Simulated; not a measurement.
The cell below belongs to a search over invented structures; it isn't taken from experiment.

Input and command of a plane-wave DFT calculation:

```yaml
crystal:
  lattice:
    - [4.360808608, 0.0, 0.0]
    - [0.0, 4.360808608, 0.0]
    - [0.0, 0.0, 6.3680389478]
  atoms:
    - { symbol: Ti, position: [0.0, 0.0, 0.1692559878], spin: 0.94 }
    - { symbol: In, position: [0.5, 0.5, 0.5801811498] }
    - { symbol: S, position: [0.5, 0.5, 0.956876987] }
    - { symbol: S, position: [0.5, 0.0, 0.3590429527] }
    - { symbol: S, position: [0.0, 0.5, 0.3590429527] }
basis:
  ecutwfc: 420
kpoints:
  mp_grid: { grid: [10, 10, 6] }
hamiltonian:
  xc: pbe
scf:
  occupations: { method: gaussian, width: 0.1 }
output:
  forces: true
  stress: true
  eigenvalues: true
  populations: true
  write_density: true
  write_potential: true
  elf: true
  volumetric_format: npy
magnetization:
  spin_polarized: true
relax:
  adjacent_minimum: "off"
  f_tol: 0.01
  max_steps: 80
  cell: { stress_tol: 0.05 }
```

```bash
dft run input.yaml --threads 1 --pin off --max-ram 2560MiB --backend cpu --events-out ev --progress --plain --runs-dir out
```

Processor: Intel(R) Xeon(R) Processor @ 2.50GHz (Skylake/Cascade Lake), 1 thread, on a host shared with other jobs.

Estimate time, memory and problem size.

About 13 min, peak memory 0.73 GiB. It solves 27 bands at 84 k points (after reduction by symmetry) with about 2389 plane waves (on the last cell), in 53 SCF iterations over 6 ionic steps.
